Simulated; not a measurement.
Computed with DFT PBE, scalar-relativistic, plane waves, PAW. All cells share a 420 eV cutoff and Γ-centred k meshes spaced about 0.3 Å⁻¹ or finer (0.25 for metals, 2π included). Collinear spin in cells that started with moments and kept them past the coarse steps, no spin elsewhere.

Temperature and zero-point effects are left out. All come from trial cells, and lower structures may exist.

Question: These unrelaxed guesses for NiCl4 are each relaxed within their symmetry. Order them by the energy at which they end, lowest first.
A.

```xyz
5
Lattice="3.9146 -4.1106 0.0000 3.9146 4.1106 0.0000 0.0000 0.0000 3.5152" Properties=species:S:1:pos:R:3 pbc="T T T"
Ni    0.0000    0.0000    0.0000
Cl    3.9146   -2.5535    1.7576
Cl    3.9146    2.5535    1.7576
Cl    2.2329    0.0000    0.0000
Cl    5.5963    0.0000    0.0000
```

B.

```xyz
5
Lattice="5.9552 0.0000 0.0000 0.0000 5.9552 0.0000 0.0000 0.0000 4.3342" Properties=species:S:1:pos:R:3 pbc="T T T"
Ni    2.9776    2.9776    2.1671
Cl    2.9776    0.9892    2.1671
Cl    2.9776    4.9659    2.1671
Cl    4.9659    2.9776    2.1671
Cl    0.9892    2.9776    2.1671
```

Answer: A (ends in Cmmm, 0 meV/atom), B (ends in P4/mmm, 87 meV/atom).

No dispersion correction is applied, so the spacing and binding between layers, chains or molecules are poorly described (Cmmm, P4/mmm), and this can change margins and order among such cells. In such compounds of Ni a zero gap at this level may well be an artefact, since no Hubbard U is applied. The magnetic state reached may not be the lowest. Trial moments died out on the coarse mesh in P4/mmm; another magnetic start might hold. Cells relaxed within their symmetry can be saddle points. Some structure types and database cells were kept out of the candidates from the start, so a known form may be missing.

Run times: 4 of the runs behind this (inputs of 5 atoms; 1 unconverged or failed) lasted 82 s to 25 min of wall time each, on one thread of Intel Xeon at 2.5 GHz (Skylake/Cascade Lake). Launch command: `dft run input.yaml --threads 1 --pin off --max-ram 2560MiB --backend cpu --events-out ev --progress --plain --runs-dir out`. The hosts were shared, so the times are rough. The program was a development build.
